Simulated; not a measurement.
**H started in the widest void in corundum Al2O3, 121 atoms, charge 0**

All numbers come from an electronic-structure code (PAW, plane waves, no spin–orbit coupling) at the single k point (¼, ¼, ¼) without its symmetry partners. The atoms were relaxed with PBEsol in a fixed cell; other functionals are single points on those atoms unless said otherwise. The valence top and gap of the host come from its small cell on a dense mesh, with the band extrema sought between the mesh points, lined up by the mean potential, PBEsol gap 6.03 eV, HSE06 (atoms relaxed with HSE06) gap 7.99 eV.

Relaxed structure:

```
Al O H
1.0
     9.54786    0.00000    0.00000
    -4.77393    8.26869    0.00000
     0.00000    0.00000   13.01358
Al O H
48 72 1
Direct
  0.33327 0.16625 0.18541
  0.33308 0.66608 0.18541
  0.83315 0.16620 0.18512
  0.83311 0.66628 0.18540
  0.16647 0.33288 0.01872
  0.16647 0.83286 0.01881
  0.66645 0.33283 0.01873
  0.66651 0.83286 0.01872
  0.16575 0.33288 0.31395
  0.16647 0.83289 0.31454
  0.66647 0.33218 0.31395
  0.66718 0.83361 0.31395
  0.16477 0.33231 0.51849
  0.16648 0.83287 0.51876
  0.66705 0.33172 0.51849
  0.66763 0.83458 0.51850
  0.00003 0.99979 0.35195
  0.99954 0.49948 0.35194
  0.49985 0.99930 0.35195
  0.49981 0.49953 0.35223
  0.99988 0.99955 0.14775
  0.99978 0.49963 0.14774
  0.49970 0.99945 0.14775
  0.49979 0.49955 0.14798
  0.99958 0.99929 0.64808
  0.00006 0.49959 0.64808
  0.49976 0.99977 0.64808
  0.49980 0.49955 0.64780
  0.99973 0.99953 0.85228
  0.99983 0.49945 0.85228
  0.49990 0.99963 0.85228
  0.49982 0.49953 0.85205
  0.33243 0.16547 0.68607
  0.33314 0.66690 0.68607
  0.83314 0.16619 0.68549
  0.83385 0.66619 0.68607
  0.33197 0.16450 0.48154
  0.33256 0.66736 0.48153
  0.83313 0.16621 0.48127
  0.83483 0.66677 0.48153
  0.33311 0.16622 0.98130
  0.33316 0.66625 0.98130
  0.83314 0.16622 0.98122
  0.83314 0.66620 0.98130
  0.16650 0.33280 0.81462
  0.16646 0.83288 0.81491
  0.66653 0.33300 0.81462
  0.66633 0.83283 0.81462
  0.15299 0.99978 0.25005
  0.15193 0.49944 0.24945
  0.65282 0.99956 0.24978
  0.65262 0.49937 0.25001
  0.33305 0.01326 0.08330
  0.33313 0.51328 0.08337
  0.83319 0.01335 0.08323
  0.83305 0.51328 0.08334
  0.99980 0.15254 0.24975
  0.99959 0.65251 0.25001
  0.49993 0.15178 0.24941
  0.50000 0.65255 0.24997
  0.34678 0.34670 0.24999
  0.34681 0.84632 0.25003
  0.84678 0.34650 0.24976
  0.84754 0.84738 0.24943
  0.18030 0.16627 0.08331
  0.18027 0.66627 0.08327
  0.68022 0.16613 0.08319
  0.68022 0.66619 0.08333
  0.17955 0.01217 0.58349
  0.18064 0.51356 0.58338
  0.68023 0.01388 0.58339
  0.68461 0.51230 0.58556
  0.16660 0.18040 0.41667
  0.16587 0.68000 0.41667
  0.66690 0.17931 0.41655
  0.67186 0.68440 0.41447
  0.01247 0.33243 0.41652
  0.01419 0.83344 0.41663
  0.51261 0.32749 0.41446
  0.51385 0.83271 0.41663
  0.01350 0.17997 0.91675
  0.01359 0.67993 0.91682
  0.51352 0.18000 0.91671
  0.51353 0.67992 0.91668
  0.00002 0.34657 0.75002
  0.99981 0.84653 0.75028
  0.49961 0.34653 0.75005
  0.49968 0.84729 0.75062
  0.48608 0.31916 0.08335
  0.48609 0.81908 0.08332
  0.98602 0.31915 0.08321
  0.98611 0.81911 0.08328
  0.48576 0.16636 0.58339
  0.48700 0.67159 0.58557
  0.98542 0.16564 0.58340
  0.98713 0.66665 0.58351
  0.32775 0.31467 0.58555
  0.33270 0.81977 0.58347
  0.83374 0.31908 0.58336
  0.83301 0.81868 0.58336
  0.31499 0.48678 0.41446
  0.31938 0.98520 0.41664
  0.81897 0.48551 0.41665
  0.82006 0.98691 0.41653
  0.31939 0.33289 0.91670
  0.31939 0.83295 0.91684
  0.81934 0.33281 0.91676
  0.81931 0.83281 0.91672
  0.34679 0.99951 0.75025
  0.34699 0.49971 0.75002
  0.84661 0.99930 0.74998
  0.84767 0.49964 0.75058
  0.15207 0.15170 0.75060
  0.15283 0.65258 0.75026
  0.65279 0.15276 0.75000
  0.65283 0.65238 0.75003
  0.16656 0.48579 0.91669
  0.16642 0.98573 0.91680
  0.66648 0.48579 0.91666
  0.66656 0.98582 0.91673
  0.49979 0.49953 0.50001
```

Chemical potentials μ are those of reference phases of the elements at zero temperature by the same functional (the usual solids, diamond for C, grey Sn, and the molecules H2, N2, O2, F2, Cl2, Br2 and S8).

```csv
functional,E(defect) − E(host) − Σ nμ + q·E_VBM (eV),monopole (eV),alignment (eV),formation energy at E_F = VBM (eV),moment (μB),"wall time, shared host"
PBEsol,3.40,0.00,0.00,3.40,1.0,13 s on NVIDIA GB300 (relaxation)
HSE06 (atoms relaxed with HSE06),3.72,0.00,0.00,3.72,1.0,110 s on NVIDIA GB300 (relaxation)
```

HSE06 (atoms relaxed with HSE06) one-electron levels near the gap (the ten most localised at most), from the host's valence top:

| level (eV) | spin | filling | atoms sharing it | element of the atom with most weight |
| --- | --- | --- | --- | --- |
| -0.26 | up | 1.00 | 72.2 | spread |
| -0.25 | up | 1.00 | 63.8 | spread |
| -0.24 | down | 1.00 | 71.8 | spread |
| -0.24 | up | 1.00 | 73.0 | spread |
| -0.18 | up | 1.00 | 74.6 | spread |
| -0.17 | up | 1.00 | 72.1 | spread |
| -0.17 | down | 1.00 | 74.6 | spread |
| -0.15 | up | 1.00 | 73.3 | spread |
| 2.66 | up | 1.00 | 3.9 | H |
| 6.76 | down | 0.00 | 3.2 | H |

All elements are taken at their own reference at once; growth conditions shift these energies, within the limits that competing phases set.

One k point and a cell of this size can leave errors of several tenths of an eV in such numbers.

Neutral hydrogen stays in the void as a nearly free atom. It forms no hydroxyl group, since the surrounding oxygens lie much farther away than an O–H bond length and have moved slightly outward. The moment of 1.0 μB and the two compact, hydrogen-centred HSE06 levels, filled at 2.66 eV and empty at 6.76 eV, point to a singly occupied 1s orbital. Their wide separation reflects the exchange and Coulomb cost of placing a second electron in so small an orbital. The wide gap keeps both levels clear of the bands, so the electron is neither released to the conduction band nor paired by a valence electron.

The positive formation energy is largely the price of breaking the H2 bond, which the closed-shell oxide does not repay; Pauli repulsion from the neighbouring oxygen ions probably adds to it. With only the neutral charge state computed, the results don't show whether this atom would be unstable against disproportionation into an oxygen-bound proton and a hydride ion, the amphoteric behaviour common for hydrogen in wide-gap oxides.
